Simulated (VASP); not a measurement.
# KF: G0W0, by functional

KF, Fm-3m (no. 225), 2 atoms in the cell.

| Functional | Quasiparticle gap on the mesh (eV) | Gap of the starting point on the mesh (eV) | Quasiparticle gap at the zone centre (eV) | Starting gap at the zone centre (eV) | Correction of the gap between the band edges on the mesh (eV) |
|---|---|---|---|---|---|
| LDA | 9.66 | 5.80 | 9.66 | 5.80 | 3.86 |
| PBE | 9.67 | 6.18 | 9.67 | 6.18 | 3.49 |
| PBEsol | 9.72 | 6.04 | 9.72 | 6.04 | 3.68 |
| r2SCAN | 9.95 | 6.84 | 9.95 | 6.84 | 3.11 |
| HSE06 | 10.51 | 8.20 | 10.51 | 8.20 | 2.31 |
| PBE0 | 10.77 | 8.96 | 10.77 | 8.96 | 1.81 |
| HF | 12.64 | 17.52 | 12.64 | 17.52 | -4.88 |
| SCAN | 9.89 | 6.74 | 9.89 | 6.74 | 3.15 |

Limits: the gaps are those between levels on the mesh, so a band edge that lies off it isn't seen.

## Input of the first row

INCAR.step1:
```
ALGO     = Normal         # electronic algorithm
EDIFF    = 1E-8           # SCF threshold, eV
ENCUT    = 600            # plane-wave cutoff, eV
GGA      = CA             # functional
ISMEAR   = 0              # smearing method
KPAR     = 4            
LASPH    = True           # aspherical terms in the spheres
LCHARG   = False          # write CHGCAR
LREAL    = False          # projectors in reciprocal space
LWAVE    = True           # write WAVECAR
NELM     = 150            # most SCF steps
PREC     = Accurate       # precision mode
SIGMA    = 0.05           # smearing width, eV
```

INCAR.step2, as INCAR.step1 but for:
```
- ALGO = Normal
- NELM = 150
+ ALGO = Exact
+ ISTART = 1
+ LOPTICS = True
+ NBANDS = 180
+ NELM = 1
```

INCAR.step3, as INCAR.step2 but for:
```
- ALGO = Exact
- EDIFF = 1E-8
- LOPTICS = True
- LWAVE = True
- NELM = 1
+ ALGO = EVGW0
+ ENCUTGW = 160
+ LWAVE = False
+ NBANDSGW = 12
+ NELMGW = 1
+ NOMEGA = 48
+ PRECFOCK = Fast
```

KPOINTS:
```
k-points
0
Gamma
  4 4 4
```

POSCAR:
```
KF
1.0
    0.0000000000      2.6718500000      2.6718500000
    2.6718500000      0.0000000000      2.6718500000
    2.6718500000      2.6718500000      0.0000000000
K F
1 1
Direct
    0.0000000000      0.0000000000      0.0000000000
    0.5000000000      0.5000000000      0.5000000000
```

Commands (each step's output is kept before the next begins):
```
cat potpaw_LDA.64/K_sv_GW/POTCAR potpaw_LDA.64/F_GW/POTCAR > POTCAR
cp INCAR.step1 INCAR
mpirun -np 4 vasp_std > vasp.out
cp INCAR.step2 INCAR
mpirun -np 4 vasp_std > vasp.out
cp INCAR.step3 INCAR
mpirun -np 4 vasp_std > vasp.out
```

Changes of the last row against the first:
```
(all steps)
- GGA = CA
+ METAGGA = SCAN
+ LMIXTAU = True
- cat potpaw_LDA.64/K_sv_GW/POTCAR potpaw_LDA.64/F_GW/POTCAR > POTCAR
+ cat potpaw_PBE.64/K_sv_GW/POTCAR potpaw_PBE.64/F_GW/POTCAR > POTCAR
```

VASP 6.6.1 took 68 s on 4 cores (Intel Xeon Platinum 8259CL @ 2.50GHz (Skylake/Cascade Lake)), a shared host.
